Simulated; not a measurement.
Input and command of a plane-wave DFT calculation:

```yaml
crystal:
  lattice:
    - [4.29813701, -2.48153055, -4.58467947]
    - [4.29813701, -2.48153055, 4.58467947]
    - [-1.43271232, -7.44459165, 0.0]
  atoms:
    - { symbol: Li, position: [0.1409847184, 0.3950838395, 0.6017329793] }
    - { symbol: Li, position: [0.0410889206, 0.2883938801, 0.9967445244] }
    - { symbol: Li, position: [0.1608613502, 0.9080794965, 0.1983494964] }
    - { symbol: Li, position: [0.9519421518, 0.7100601512, 0.0011518838] }
    - { symbol: Li, position: [0.2610901907, 0.0025881824, 0.8045720423] }
    - { symbol: Si, position: [0.9365542714, 0.1928968118, 0.403592751] }
    - { symbol: Si, position: [0.8365864235, 0.0955284888, 0.7981443269] }
    - { symbol: Si, position: [0.3430188153, 0.589612426, 0.8007437589] }
    - { symbol: Si, position: [0.0590792634, 0.8116779302, 0.6017038881] }
    - { symbol: Si, position: [0.8623797619, 0.6050510254, 0.4017628768] }
    - { symbol: Ti, position: [0.2430268857, 0.4894078325, 0.1983002147] }
    - { symbol: Ti, position: [0.5407597605, 0.7932433892, 0.0017614245] }
    - { symbol: Ti, position: [0.7550102018, 0.5127311289, 0.7985874204] }
    - { symbol: Ti, position: [0.6594981816, 0.4116536057, 0.2008204919] }
    - { symbol: Ti, position: [0.4603377423, 0.2074991941, 0.9977549931] }
    - { symbol: Cu, position: [0.6380284118, 0.8873925509, 0.6017664559] }
    - { symbol: Cu, position: [0.4472622422, 0.6912196904, 0.3963572958] }
    - { symbol: Cu, position: [0.7454819147, 0.9961567182, 0.2009712421] }
    - { symbol: Cu, position: [0.5555832057, 0.3102517939, 0.602216516] }
    - { symbol: Cu, position: [0.3536154042, 0.1057089588, 0.4017470201] }
  symmetry: { detect: false }
basis:
  ecutwfc: 420
kpoints:
  mp_grid: { grid: [2, 2, 2], shift: [0.5, 0.5, 0.5] }
hamiltonian:
  xc: pbe
scf:
  occupations: { method: gaussian, width: 0.1 }
  lower_state_search: "off"
output:
  forces: true
  stress: true
  eigenvalues: true
relax:
  adjacent_minimum: "off"
  f_tol: 0.04
  max_steps: 50
  cell: { stress_tol: 0.3 }
```

```bash
dft run input.yaml --threads 4 --pin off --max-ram 9216MiB --backend cpu --events-out ev --progress --plain --runs-dir out
```

Processor: Intel(R) Xeon(R) Platinum 8259CL CPU @ 2.50GHz (Skylake/Cascade Lake), 4 threads, on a host shared with other jobs.

Problem. Estimate time, memory and problem size.

Solution. About 7 min on 4 threads of Intel(R) Xeon(R) Platinum 8259CL CPU @ 2.50GHz (Skylake/Cascade Lake), on a shared host, peak memory 1.1 GiB. It solves 115 bands at 4 k points (the mesh reduced by symmetry) with about 5475 plane waves (on the last cell), in 344 SCF iterations over 37 ionic steps.
